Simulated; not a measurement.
Lattice dynamics at Γ of CuCl (rocksalt)

Perturbation theory with PBEsol in a PAW code on the PBEsol cell, ground state and force constants on an 8×8×8 mesh. The calculation is spin-unpolarised, and the structure need not be a phase that has been made.

The symmetry is Fm-3m (No. 225, cubic); conventional cell a = 5.002 Å, 15.65 Å³ an atom. Cu is surrounded by 6 Cl at 2.50 Å; Cl is surrounded by 6 Cu at 2.50 Å.

Space group Fm-3m (No. 225). a = 5.002 Å, b = 5.002 Å, c = 5.002 Å, α = 90.00°, β = 90.00°, γ = 90.00°

| atom | site | symmetry | x | y | z |
| --- | --- | --- | --- | --- | --- |
| Cu | 4a | m-3m | 0.0000 | 0.0000 | 0.0000 |
| Cl | 4b | m-3m | 0.5000 | 0.0000 | 0.0000 |

Optical modes without the longitudinal term:

| ω (cm⁻¹) | degeneracy | IR intensity, summed over the level ((D/Å)²/amu) |
| --- | --- | --- |
| 49 | 3 | 5.90 |

The optical mode at Γ lies at 49 cm⁻¹ without the longitudinal term. With the long-range field the highest mode reaches 144 cm⁻¹.

The clamped-ion dielectric constant comes out as 7.29 in all directions. With the ions relaxed, ε⁰ is 64 in all directions. Born charges, averaged over directions: Cu +1.39, Cl -1.39 e.

With one polar mode in a cubic crystal the Lyddane-Sachs-Teller relation applies: (ω_LO/ω_TO)² = (144.1/48.6)² = 8.778, and ε⁰/ε∞ = 64.030/7.293 = 8.780. The refractive index √ε∞ is 2.70.

For comparison, on the r2SCAN cell the mean ε∞ is 5.87 with r2SCAN (ground state on 8×8×8; least gap 0.91 eV), 6.87 with PBE (ground state on 8×8×8; least gap 0.37 eV).

Run times: 8 timed runs behind this needed 5 s to 1.7 min of wall time each (median 18 s), on 2 threads (processor not recorded). Among them: PBE band structure (2 atoms), 5 s; r2SCAN single point (2 atoms), 6.2 s; PBEsol relaxation (2 atoms), 12 s; PBE relaxation (2 atoms), 15 s; r2SCAN relaxation (2 atoms), 21 s; PBEsol phonon run, 56 s. Each time covers all that its run computed. The program was a development build.
